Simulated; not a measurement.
## zigzag BP nanoribbon (N = 3, bare edges): bands by functional and under strain

Wanted: the relaxed geometry and the bands of the zigzag BP nanoribbon (N = 3, bare edges).

Calculated with an electronic-structure code; DFT PBE, plane waves, PAW; relaxation of a wire's period, in the first sound run; inputs show where later runs differ.

## (1) Set-up

The cell holds 6 atoms: 3 B and 3 P. Its edges and angles: a = 13.510 Å, b = 7.000 Å, c = 3.222 Å, α = 90.0°, β = 90.0°, γ = 90.0°. Vacuum lies along a and b. The structure's axis is c.

Coordinates:

```cif
data_structure
_symmetry_space_group_name_H-M 'P 1'
_symmetry_Int_Tables_number 1
_cell_length_a 13.5100
_cell_length_b 7.0000
_cell_length_c 3.2216
_cell_angle_alpha 90.000
_cell_angle_beta 90.000
_cell_angle_gamma 90.000
_cell_volume 304.67
loop_
_atom_site_label
_atom_site_type_symbol
_atom_site_fract_x
_atom_site_fract_y
_atom_site_fract_z
_atom_site_occupancy
B1 B 0.25907 0.50000 0.00000 1
P2 P 0.53442 0.50000 0.00000 1
B3 B 0.67209 0.50000 0.00000 1
P4 P 0.32791 0.50000 0.50000 1
B5 B 0.46558 0.50000 0.50000 1
P6 P 0.74093 0.50000 0.50000 1
```

## (2) Relaxation of atoms and period

Band widths follow the bond lengths, so the wire is relaxed first. The atoms and the third cell vector are free; the box across stays fixed as vacuum. Moments are seeded so that a magnetic state can form if it lies lower. A Fermi-Dirac smearing is set since the result may be a metal. The pressure printed is a third of the stress's trace over the whole box, vacuum included; only the stress along the axis is relaxed.

Contents of input.yaml:

```yaml
crystal:
  lattice:
    - [13.51, 0.0, 0.0]
    - [0.0, 7.0, 0.0]
    - [0.0, 0.0, 3.2216145021]
  atoms:
    - { symbol: B, position: [0.259067358, 0.5, 0.0], spin: 0.5 }
    - { symbol: P, position: [0.534418949, 0.5, 0.0] }
    - { symbol: B, position: [0.672094745, 0.5, 0.0] }
    - { symbol: P, position: [0.327905255, 0.5, 0.5] }
    - { symbol: B, position: [0.465581051, 0.5, 0.5] }
    - { symbol: P, position: [0.740932642, 0.5, 0.5], spin: -0.5 }
magnetization:
  spin_polarized: true
kpoints:
  mp_grid: { grid: [1, 1, 25] }
scf:
  occupations: { method: fermi_dirac, width: 0.05 }
hamiltonian:
  xc: pbe
relax:
  cell: { fix: [a, b, alpha, beta, gamma] }
  max_steps: 60
```

Launch:

```
dft run input.yaml --threads 8 --pin off --max-ram 16384MiB --backend cpu --events-out ev --progress --plain --runs-dir out
```

Numbers of over 12 decimals in the logs are rounded to 6 here.

The program printed:

```text
Engine: dft, aarch64-unknown-linux-gnu
Pseudopotentials: kind: paw
Pseudopotential: B, paw, valence charge 3, recommended cutoff 420 eV (normal), B.paw
Pseudopotential: P, paw, valence charge 5, recommended cutoff 420 eV (normal), P.paw
Functional definition: PBE
  parameter kappa = 0.804
  parameter beta = 0.066725
  exchange = pbe_x(kappa = kappa, mu = beta*pi^2/3)
  correlation = pbe_c(beta = beta)
Crystal: 6 atoms, lattice volume = 304.668 Å³
Basis set: ecut = 420 eV, 5953 PW (Γ), exchange–correlation on 192×96×48 points (8 copies of the dense FFT grid, shifted against one another)
Bands: 19, of which v1, the nominal top of the filled ones, is band 12 counted from 1 (11 counted from 0)
Symmetry: 4 space group operations
Space group: Pmm2 (ITA 25), of the structure as read, at distance tolerance 6.7e-5 Å
Magnetic group: BNS 25.57 (UNI 155), of the structure as read, at distance tolerance 6.7e-5 Å
k-points: 13 of 25
Non-local potential: B, projectors of the file, l = 0: 2, l = 1: 2, l = 2: 1
Non-local potential: P, projectors of the file, l = 0: 2, l = 1: 2, l = 2: 2
PAW form: soft (Blöchl's): semilocal exchange-correlation on the pseudo side does not see the compensation charge
PAW one-centre angular grid: B, 110 points (default); XC on 64 Gauss nodes
PAW one-centre angular grid: P, 110 points (default); XC on 64 Gauss nodes
Initial density: superposition of atomic densities (neutral atoms: chi_scale 0, normalization atom)
Starting moments: Σ|m| = 1 μB on 2 of 6 sites
Starting magnetic order: compensated ferrimagnet; no operation exchanges its spin sublattices
Initial wavefunctions: pseudopotential atomic-orbital guess
Functional: x = pbe(κ = 0.804, μ = 0.219515), c = pbe(β = 0.066725)
SCF iter   1: F=—  HF=-2733.396750 eV  |F-HF|=—  |Δ(HF+E_count)|=         —  Δρ=2.19e-2 (↑2.18e-2 ↓2.19e-2)  dr2=8.36e0  dr2_m=6.24e-2  M=0.557 μB ∫|m|=0.748 μB  β_m=0.30  ethr=3.10e-3  ⟨swp⟩=9.9  Hψ=3852  notcnv=0  defer=3
preconditioner: auto → LDOS  [metal: Δε(μ)=0.007 eV  Ē_g=9.387 eV  σ=0.050 eV  W_gap=0.03  n_scr=20 (ndim 8)  ℏωp=10.4 eV  f_vac=0.493  D(μ)=5.33/eV (n_scr^D=20)]
spin=Collinear: LDOS preconditioning applied to the charge; magnetization (m = ρ↑ − ρ↓) channel mixes plain (no charge-response kernel on spin).
SCF iter   2: F=—  HF=-2732.061364 eV  |F-HF|=—  |Δ(HF+E_count)|=    1.34e0  Δρ=1.44e-2 (↑1.40e-2 ↓1.44e-2)  dr2=3.94e0  dr2_m=3.55e-2  M=0.533 μB ∫|m|=0.769 μB  β_m=0.30  ethr=3.10e-3  ⟨swp⟩=3.2  Hψ=1146  notcnv=0  defer=35
SCF iter   3: F=—  HF=-2731.174143 eV  |F-HF|=—  |Δ(HF+E_count)|=   8.87e-1  Δρ=5.91e-3 (↑5.33e-3 ↓5.91e-3)  dr2=8.58e-1  dr2_m=2.32e-2  M=0.505 μB ∫|m|=0.874 μB  β_m=0.30  ethr=3.10e-3  ⟨swp⟩=3.9  Hψ=1356  notcnv=0  defer=36
SCF iter   4: F=—  HF=-2731.126859 eV  |F-HF|=—  |Δ(HF+E_count)|=   4.73e-2  Δρ=4.21e-3 (↑3.41e-3 ↓4.21e-3)  dr2=1.56e-1  dr2_m=2.46e-2  M=0.591 μB ∫|m|=0.995 μB  β_m=0.30  ethr=3.10e-3  ⟨swp⟩=2.5  Hψ=768  notcnv=0  defer=38
SCF iter   5: F=—  HF=-2731.151158 eV  |F-HF|=—  |Δ(HF+E_count)|=   2.43e-2  Δρ=3.29e-3 (↑2.58e-3 ↓3.29e-3)  dr2=4.08e-2  dr2_m=1.89e-2  M=0.633 μB ∫|m|=1.046 μB  β_m=0.30  ethr=6.52e-4  ⟨swp⟩=3.3  Hψ=761  notcnv=0  defer=38
SCF iter   6: F=—  HF=-2731.172276 eV  |F-HF|=—  |Δ(HF+E_count)|=   2.11e-2  Δρ=2.34e-3 (↑1.98e-3 ↓2.34e-3)  dr2=2.55e-3  dr2_m=1.26e-2  M=0.648 μB ∫|m|=1.069 μB  β_m=0.30  ethr=1.70e-4  ⟨swp⟩=4.0  Hψ=1009  notcnv=0  defer=37
SCF iter   7: F=—  HF=-2731.190089 eV  |F-HF|=—  |Δ(HF+E_count)|=   1.78e-2  Δρ=1.80e-3 (↑1.80e-3 ↓1.76e-3)  dr2=8.62e-4  dr2_m=8.77e-3  M=0.658 μB ∫|m|=1.101 μB  β_m=0.30  ethr=1.06e-5  ⟨swp⟩=2.5  Hψ=988  notcnv=0  defer=36
SCF iter   8: F=—  HF=-2731.201862 eV  |F-HF|=—  |Δ(HF+E_count)|=   1.18e-2  Δρ=1.56e-3 (↑1.56e-3 ↓1.35e-3)  dr2=1.37e-3  dr2_m=5.85e-3  M=0.663 μB ∫|m|=1.123 μB  β_m=0.30  ethr=3.59e-6  ⟨swp⟩=2.5  Hψ=849  notcnv=0  defer=36
SCF iter   9: F=—  HF=-2731.209356 eV  |F-HF|=—  |Δ(HF+E_count)|=   7.49e-3  Δρ=1.37e-3 (↑1.37e-3 ↓1.03e-3)  dr2=3.17e-3  dr2_m=3.94e-3  M=0.666 μB ∫|m|=1.142 μB  β_m=0.30  ethr=3.59e-6  ⟨swp⟩=2.0  Hψ=745  notcnv=0  defer=36
SCF iter  10: F=—  HF=-2731.214026 eV  |F-HF|=—  |Δ(HF+E_count)|=   4.67e-3  Δρ=1.17e-3 (↑1.17e-3 ↓7.91e-4)  dr2=3.72e-3  dr2_m=2.59e-3  M=0.668 μB ∫|m|=1.155 μB  β_m=0.30  ethr=3.59e-6  ⟨swp⟩=2.3  Hψ=801  notcnv=0  defer=36
Mixer restart at iter 10: flushing history
spin-set hold released at iteration 10 (site moments contracting): the magnetisation degrees of freedom join the quasi-Newton model from the next iteration; the mixer history was flushed
SCF iter  11: F=—  HF=-2731.216904 eV  |F-HF|=—  |Δ(HF+E_count)|=   2.88e-3  Δρ=9.31e-4 (↑9.31e-4 ↓6.00e-4)  dr2=2.81e-3  dr2_m=1.57e-3  M=0.668 μB ∫|m|=1.163 μB  β_m=0.56  ethr=3.59e-6  ⟨swp⟩=2.2  Hψ=689  notcnv=0  defer=36
SCF iter  12: F=—  HF=-2731.220589 eV  |F-HF|=—  |Δ(HF+E_count)|=   3.68e-3  Δρ=9.22e-5 (↑9.22e-5 ↓9.04e-5)  dr2=2.05e-4  dr2_m=1.11e-5  M=0.669 μB ∫|m|=1.188 μB  β_m=0.76  ethr=3.59e-6  ⟨swp⟩=3.1  Hψ=1001  notcnv=0  defer=37
SCF iter  13: F=—  HF=-2731.220608 eV  |F-HF|=—  |Δ(HF+E_count)|=   1.83e-5  Δρ=3.17e-5 (↑3.17e-5 ↓2.85e-5)  dr2=1.20e-5  dr2_m=1.60e-6  M=0.668 μB ∫|m|=1.186 μB  β_m=0.68  ethr=8.54e-7  ⟨swp⟩=2.8  Hψ=785  notcnv=0  defer=37
SCF iter  14: F=—  HF=-2731.220641 eV  |F-HF|=—  |Δ(HF+E_count)|=   3.38e-5  Δρ=1.29e-5 (↑1.29e-5 ↓1.23e-5)  dr2=6.91e-7  dr2_m=3.95e-7  M=0.669 μB ∫|m|=1.186 μB  β_m=0.69  ethr=4.99e-8  ⟨swp⟩=2.8  Hψ=973  notcnv=0  defer=37
SCF iter  15: F=—  HF=-2731.220642 eV  |F-HF|=—  |Δ(HF+E_count)|=   7.99e-7  Δρ=7.25e-6 (↑7.25e-6 ↓6.95e-6)  dr2=4.96e-8  dr2_m=1.37e-7  M=0.669 μB ∫|m|=1.186 μB  β_m=0.85  ethr=4.17e-10  ⟨swp⟩=3.9  Hψ=2050  notcnv=0
SCF iter  16: F=—  HF=-2731.220643 eV  |F-HF|=—  |Δ(HF+E_count)|=   4.32e-7  Δρ=2.71e-6 (↑2.25e-6 ↓2.71e-6)  dr2=2.38e-8  dr2_m=1.38e-8  M=0.669 μB ∫|m|=1.186 μB  β_m=0.78  ethr=2.07e-10  ⟨swp⟩=5.0  Hψ=1769  notcnv=0
SCF iter  17: F=—  HF=-2731.220643 eV  |F-HF|=—  |Δ(HF+E_count)|=   3.79e-8  Δρ=6.73e-7 (↑6.73e-7 ↓6.47e-7)  dr2=4.52e-10  dr2_m=1.16e-9  M=0.669 μB ∫|m|=1.186 μB  β_m=0.86  ethr=9.91e-11  ⟨swp⟩=4.7  Hψ=1546  notcnv=0
SCF iter  18: F=-2731.220643 eV  HF=-2731.220643 eV  |F-HF|=5.23e-11  |Δ(HF+E_count)|=   3.81e-9  Δρ=1.70e-7 (↑1.70e-7 ↓1.49e-7)  dr2=1.02e-10  dr2_m=6.27e-11  M=0.669 μB ∫|m|=1.186 μB  ethr=1.88e-12  ⟨swp⟩=3.7  Hψ=1247  notcnv=0
SCF 1 converged in 18 iterations: F = -2731.220643 eV  dr2 = 1.02e-10
  greatest PAW one-centre occupation: 0.810 electrons in one spin orbital (limit 2), on the P atom at site 5 (counted from 0), in its partial waves of l = 0
[...]
iter 6 did not close the SCF: its close was put off for a magnetic moment that had not settled (scf_convergence_deferred on its scf_iter line)
SCF iter   6: F=-2731.324591 eV  HF=-2731.324591 eV  |F-HF|=1.74e-7  |Δ(HF+E_count)|=   1.26e-6  Δρ=5.26e-6 (↑5.26e-6 ↓3.09e-6)  dr2=2.60e-7  dr2_m=3.87e-8  M=0.698 μB ∫|m|=1.063 μB  β_m=0.87  ethr=1.02e-9  ⟨swp⟩=3.0  Hψ=1903  notcnv=0
iter 7 did not close the SCF: its close was put off for a magnetic moment that had not settled (scf_convergence_deferred on its scf_iter line)
SCF iter   7: F=-2731.324591 eV  HF=-2731.324591 eV  |F-HF|=1.70e-8  |Δ(HF+E_count)|=   3.94e-8  Δρ=1.91e-6 (↑1.91e-6 ↓1.43e-6)  dr2=2.94e-8  dr2_m=4.77e-9  M=0.698 μB ∫|m|=1.063 μB  β_m=0.86  ethr=1.02e-9  ⟨swp⟩=2.6  Hψ=1694  notcnv=0
SCF iter   8: F=-2731.324591 eV  HF=-2731.324591 eV  |F-HF|=1.06e-9  |Δ(HF+E_count)|=   1.80e-9  Δρ=6.68e-7 (↑6.68e-7 ↓4.89e-7)  dr2=3.24e-9  dr2_m=6.22e-10  M=0.698 μB ∫|m|=1.063 μB  ethr=1.22e-10  ⟨swp⟩=2.0  Hψ=1620  notcnv=0
the starting moments, 1 μB in size (2 sites), cancel, and the state that the SCF closed on does not: its net magnetisation is 7.0e-1 μB in size, over 0.1 of its absolute magnetisation of 1.0e0 μB.
SCF 3 converged in 8 iterations: F = -2731.324591 eV  dr2 = 3.24e-9
  greatest PAW one-centre occupation: 0.813 electrons in one spin orbital (limit 2), on the P atom at site 5 (counted from 0), in its partial waves of l = 0
relax step   3: F+E_penalty+E_count = -2731.32459102 eV  Δ(F+E_penalty+E_count) = -2.669e-2 eV  max|allowed force component| = 1.425e-1 eV/Å  Δτ_max = 0.0271 Å  P = +0.154 GPa  Ω = 301.151 Å³  energy of the carried Pulay correction = +5.832e-4 eV  fix = [a, b, alpha, beta, gamma]  reactions: a +0.058, b +0.283 GPa  (8 SCF iters, dr2 threshold 6.00e-7 eV, accepted)
[...]
relax step   4: F+E_penalty+E_count = -2731.32567692 eV  Δ(F+E_penalty+E_count) = -1.086e-3 eV  max|allowed force component| = 7.849e-3 eV/Å  Δτ_max = 0.0061 Å  P = +0.113 GPa  Ω = 301.704 Å³  energy of the carried Pulay correction = +4.911e-4 eV  fix = [a, b, alpha, beta, gamma]  reactions: a +0.049, b +0.283 GPa  (6 SCF iters, dr2 threshold 6.00e-7 eV, accepted)
Initial wavefunctions: pseudopotential atomic-orbital guess (no wavefunctions were taken with the density)
iter 1 solved again at ethr=1.41e-6 eV; its pass at ethr=3.10e-3 eV (dr2=3.39e-4 eV) is discarded
SCF iter   1: F=—  HF=-2731.325159 eV  |F-HF|=—  |Δ(HF+E_count)|=         —  Δρ=6.51e-6 (↑6.51e-6 ↓6.25e-6)  dr2=5.35e-8  dr2_m=3.37e-9  M=0.687 μB ∫|m|=1.064 μB  β_m=0.30  ethr=1.41e-6  ⟨swp⟩=4.0  Hψ=5455  notcnv=0
eigensolver tolerance schedule: the retry pair's looser diagonalisation over-reported the residual by 6341.27 of it (diagonalisation noise at an unbounded share of the residual, at the tolerance the schedule requests for it); recorded, not acted on — ethr = c·dr2/N_el stays at c = 1.0e-1
preconditioner: auto → LDOS  [metal: Δε(μ)=0.049 eV  Ē_g=8.973 eV  σ=0.050 eV  W_gap=0.23  n_scr=20 (ndim 8)  ℏωp=10.5 eV  f_vac=0.529  D(μ)=1.28/eV (n_scr^D=2)]
spin=Collinear: LDOS preconditioning applied to the charge; magnetization (m = ρ↑ − ρ↓) channel mixes plain (no charge-response kernel on spin).
SCF iter   2: F=—  HF=-2731.325162 eV  |F-HF|=—  |Δ(HF+E_count)|=   2.18e-6  Δρ=4.63e-6 (↑4.63e-6 ↓4.38e-6)  dr2=2.57e-8  dr2_m=2.47e-9  M=0.687 μB ∫|m|=1.064 μB  β_m=0.59  ethr=2.23e-10  ⟨swp⟩=3.7  Hψ=1143  notcnv=0
SCF iter   3: F=—  HF=-2731.325162 eV  |F-HF|=—  |Δ(HF+E_count)|=   1.82e-7  Δρ=9.05e-7 (↑9.05e-7 ↓8.11e-7)  dr2=2.79e-9  dr2_m=3.45e-10  M=0.687 μB ∫|m|=1.064 μB  β_m=0.59  ethr=1.07e-10  ⟨swp⟩=2.0  Hψ=807  notcnv=0
SCF iter   4: F=—  HF=-2731.325162 eV  |F-HF|=—  |Δ(HF+E_count)|=   2.73e-9  Δρ=2.53e-7 (↑2.53e-7 ↓2.10e-7)  dr2=4.06e-10  dr2_m=8.11e-11  M=0.687 μB ∫|m|=1.064 μB  β_m=0.80  ethr=1.16e-11  ⟨swp⟩=2.0  Hψ=813  notcnv=0
SCF iter   5: F=-2731.325162 eV  HF=-2731.325162 eV  |F-HF|=9.09e-13  |Δ(HF+E_count)|=  2.37e-10  Δρ=8.97e-8 (↑8.97e-8 ↓5.94e-8)  dr2=3.53e-11  dr2_m=1.18e-11  M=0.687 μB ∫|m|=1.064 μB  ethr=1.00e-12  ⟨swp⟩=3.8  Hψ=2161  notcnv=0
the starting moments, 1 μB in size (2 sites), cancel, and the state that the SCF closed on does not: its net magnetisation is 6.9e-1 μB in size, over 0.1 of its absolute magnetisation of 1.0e0 μB.
SCF 5 converged in 5 iterations: F = -2731.325162 eV  dr2 = 3.53e-11
relax step   5: F+E_penalty+E_count = -2731.32516181 eV  Δ(F+E_penalty+E_count) = +5.151e-4 eV  max|allowed force component| = 7.934e-3 eV/Å  Δτ_max = 0.0000 Å  P = +0.110 GPa  Ω = 301.704 Å³  fix = [a, b, alpha, beta, gamma]  reactions: a +0.047, b +0.278 GPa  stress off target by 5.90e-3 GPa on what of the cell is left free  SCF on the basis re-selected at this cell (its energy is not comparable with the rows above)  (5 SCF iters)
basis re-selected at this cell: Δ(F+E_penalty+E_count) = +5.151e-4 eV, ΔP = -0.003 GPa vs the last step (what re-selecting the basis moved, of the pressure what is left beyond the Pulay correction that the steps carried, after the strain that the cell walked since its last selection, with what the two solves' SCF thresholds leave and, on support functions, any second-order correction that the steps lacked; it is no m [...]
SCF converged after 5 iterations
Magnetization: 0.6871 μB (12.3435 up, 11.6565 down)
Absolute magnetization: 1.0662 μB (∫|ρ↑−ρ↓|, with the PAW one-centre terms)
Spin contamination: 0.1384 ħ² per cell (⟨S²⟩ above its minimum at these occupations)
Per-site moments (μB) at R_I (Å): [(0.279896, 0.744718), (-0.00787276, 0.762598), (-0.012046, 0.774635), (7.043521149411703e-5, 0.744718), (0.027902, 0.762598), (-0.027092, 0.778431)]
Free energy (F): -2731.325162 eV
Harris-Foulkes:  -2731.325162 eV  (|F-HF|=9.09e-13)
Internal energy: -2731.314385 eV  (E = F + TS)
E sigma→0 (E₀):  -2731.319773 eV
Entropy (-TS):   -0.010777 eV (-1.796 meV/atom)
Fermi energy:    -2.234834 eV
--- Per-component energies (eV) ---
  E_band       = -180.136031
  E_kinetic    = 348.603103
  E_local      = -2046.310842  (includes V_loc(G=0)·N_el)
  E_nonlocal   = 139.458333
  E_hartree    = 849.026933
  E_xc         = -275.522519
  E_vxc        = -289.028167  (∫ρ·V_xc dr)
  E_paw        = -1944.141362  (= ΣΔE_a)
  E_vpaw       = -30.912270  (= ΣTr[D̂ρ^β])
  E_aug_tail   = 0.000002  (compensation charges beyond the density's cutoff)
  E_ewald      = 197.571967
  E_smearing   = -0.010777  (= −TS)
  E_closure    = -0.000000  (closes the sum)
  Σ components = -2731.325162   (vs F -2731.325162, Δ=0.00e0)
--- Forces (eV/Å), atoms counted from 1 ---
  atom   1  B     -0.00058592     0.00000000     0.00000000
  atom   2  P     -0.00793366     0.00000000     0.00000000
  atom   3  B      0.00605762     0.00000000     0.00000000
  atom   4  P     -0.00750041     0.00000000     0.00000000
  atom   5  B      0.00648861     0.00000000     0.00000000
  atom   6  P      0.00347638     0.00000000     0.00000000
  max |Σ_I F_I| component: 2.62e-6 eV/Å
--- Stress (GPa, compression-positive) ---
        0.047178       0.000000       0.000000
        0.000000       0.278352       0.000000
        0.000000       0.000000       0.005899
  P = ⅓ Tr σ = 0.1105 GPa (1.105 kbar)
--- Relaxed structure (4 steps of the walk, 4 accepted, 1 SCFs on fresh bases) ---
  F+E_penalty+E_count = -2731.32516181 eV   max|allowed force component| = 7.934e-3 eV/Å   (the final SCF, on the basis selected at the relaxed cell)
  cell:  # Å, volume = 301.7043 Å³
    - [13.51, 0.0, 0.0]
    - [0.0, 7.0, 0.0]
    - [0.0, 0.0, 3.190275]
  atoms:
    - { symbol: B, position: [0.260880, 0.5, 0.0] }
    - { symbol: P, position: [0.533048, 0.5, 0.0] }
    - { symbol: B, position: [0.672049, 0.5, 0.0] }
    - { symbol: P, position: [0.323465, 0.5, 0.5] }
    - { symbol: B, position: [0.463876, 0.5, 0.5] }
    - { symbol: P, position: [0.746683, 0.5, 0.5] }
```

Wall time 14 s (8 threads of Arm Neoverse V2, shared host); peak memory 0.7 GiB.

Step by step:

| step | energy less that of the first step (eV) | largest force component (eV/Å) | pressure (GPa) | volume (Å³) |
| --- | --- | --- | --- | --- |
| 1 | 0.0000 | 1.4522 | -0.11 | 304.67 |
| 2 | -0.0773 | 0.8990 | 0.02 | 301.68 |
| 3 | -0.1039 | 0.1425 | 0.15 | 301.15 |
| 4 | -0.1050 | 0.0078 | 0.11 | 301.70 |
| 5* | -0.1045 | 0.0079 | 0.11 | 301.70 |

Relaxation steps marked * repeat the geometry before them on a plane-wave basis chosen anew for their cell, so energy and pressure can jump there.

The run keeps the 4 symmetry operations that it works with, so distortions that break them were not tested.

| cell as run | before | after | change |
| --- | --- | --- | --- |
| c (Å) | 3.222 | 3.190 | -1.0 % |

The atoms that moved most (Å, along periodic axes as changes of fractional coordinates times the final cell, across vacuum about the mean position):

```csv
atom,dx,dy,dz,length
P6,0.078,0.000,0.000,0.078
P4,-0.060,0.000,0.000,0.060
B1,0.024,0.000,0.000,0.024
B5,-0.023,0.000,0.000,0.023
P2,-0.019,0.000,0.000,0.019
```

The relaxed structure:

```xyz
6
Lattice="13.5100 0.0000 0.0000 0.0000 7.0000 0.0000 0.0000 0.0000 3.1903" Properties=species:S:1:pos:R:3
B     3.5245    3.5000    0.0000
P     7.2015    3.5000    0.0000
B     9.0794    3.5000    0.0000
P     4.3700    3.5000    1.5951
B     6.2670    3.5000    1.5951
P    10.0877    3.5000    1.5951
```

Numbers from this step:

```yaml
energy_at_zero_smearing: -2731.3198 eV
total_moment: 0.6871 μB
absolute_moment: 1.066 μB
cell_length_along_the_wire: 3.190 Å
```

Site moment by atom:

```
atom  site moment (μB)
  B1             0.280
  P2            -0.008
  B3            -0.012
  P4             0.000
  B5             0.028
  P6            -0.027
```

The cell's length comes to 3.190 Å with an absolute moment of 1.07 μB a cell.

(Continued in part 2 of 4.)

[Logs are printed without paths, hosts, clocks, repeated set-up lines and the standing remarks that a program may print on its own settings, such as how far it seeks lower states.]

[Hosts, paths, dates, database ids (printed as entryN), source tags and the programs' standing remarks are cut or masked in the printed files.]
